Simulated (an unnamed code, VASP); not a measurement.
# SrTe in VASP and in the unnamed code

```
Sr Te
1.0
     5.67712    0.00000    0.00000
    -2.83856    4.91653    0.00000
     0.00000    0.00000    6.64182
Sr Te
2 2
Direct
  0.33333 0.66667 0.93750
  0.66667 0.33333 0.43750
  0.33333 0.66667 0.43750
  0.66667 0.33333 0.93750
```

Alike in both runs: task single point; functional PBE-based screened hybrid; k mesh 3 × 3 × 2; no spin polarisation.

```csv
,VASP,unnamed code
version,VASP 6.6.1,unnamed code
potentials or method,"VASP PAW PBE potentials, release 64 (Sr_sv, Te)",plane waves
plane-wave cutoff (eV),520,420
occupations,"gaussian, width 0.01 eV",fixed
valence electrons in the cell,32,52
```

```csv
,VASP,unnamed code,unnamed code less VASP
gap on the k mesh at the Fermi level (eV),3.90,3.96,+0.052
pressure (GPa),-0.7,-0.3,+0.34
largest component of the traceless stress (GPa),0.06,0.10,+0.038
```

The two sets of potentials don't hold the same shells in valence. The unnamed code warned: «stress_exchange_threshold_loose».

Caveats: the k mesh is coarse (spacing up to 0.47 Å⁻¹), so the values aren't converged; the PAW data sets were made with another functional, which shifts forces and pressure a little (VASP); spin-orbit coupling is left out, which moves the levels of the heavy elements; an odd mesh through Γ misses points on the zone boundary, where band edges often lie.

Time and hardware:

|  | VASP | unnamed code |
| --- | --- | --- |
| wall time | not given | 32 s |
| run on | 1 core | 4 threads |
| processor | Intel Xeon Platinum 8375C (Ice Lake) | Arm Neoverse N1 |
| launch command | `mpirun -np 1 vasp_std > vasp.out` | `dft run input.yaml --threads 4 --pin off --max-ram 3686MiB --backend cpu --events-out ev --progress --plain --runs-dir out` |

Each run was timed once on a shared host, so it is rough. A run may also have computed things that aren't shown. The unnamed code was a development build. These times show the scale of the cost.
